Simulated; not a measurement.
This ZrSe2 structure is the end of a relaxation. The cell was found from a structure generator's guess, not taken from experiment.

Computed with DFT PBE+D3(BJ), scalar-relativistic, plane waves, PAW. Cutoff 420 eV, Γ-centred mesh, Gaussian smearing, no spin polarisation.

Only a and b repeat, and vacuum parts the sheet from its images along c.

```
CELL_PARAMETERS angstrom
3.74891 0.00000 0.00000
-1.87445 3.24665 0.00000
0.00000 0.00000 42.44621
ATOMIC_POSITIONS crystal
Zr 0.00000 0.00000 0.20461
Zr 0.66667 0.33333 0.36081
Se 0.33333 0.66667 0.24207
Se 0.66667 0.33333 0.16699
Se 0.33333 0.66667 0.32336
Se 0.00000 0.00000 0.39844
```

The zero of energy is the elements' standard structures at the same level; no fitted shifts are applied.

Task: What layer group does it have?

Result: p-3m1 (No. 72). In-plane cell: a = 3.749 Å, b = 3.749 Å, γ = 120.0°, thickness 9.82 Å between the outermost nuclei. Zr at height 1.60 Å has 6 Se at 2.69 Å; Se at height 3.19 Å has 3 Zr at 2.69 Å; Se at height 0.00 Å has 3 Zr at 2.69 Å.

Task: How far does it lie from the elements in energy?

Result: −1.266 eV/atom. A negative formation energy is needed for stability but isn't enough: competing phases decide.

Task: Is it a metal?

Result: No, the gap on the 12×12×1 mesh is 0.27 eV.

The last run used a 12×12×1 mesh for its 6-atom cell and Gaussian smearing of 0.01 eV. Kohn–Sham gaps at this level usually fall short of measured ones. Small gaps are read on the mesh alone, and bands can cross between its points. Symmetry constrained the relaxation, so the result can be a saddle point.

Wall time of the runs with 6 atoms in the input, where recorded: PBE+D3(BJ) single point, 25 s; PBE+D3(BJ) cell relaxation (2 runs), 2.7 to 6 min each. They ran on one thread of Intel Xeon at 2.5 GHz (Skylake/Cascade Lake). Launch command: `dft run input.yaml --threads 1 --pin off --max-ram 2560MiB --backend cpu --events-out ev --progress --plain --runs-dir out`. Each time covers all that its run computed. The hosts were shared, and the program was a development build.
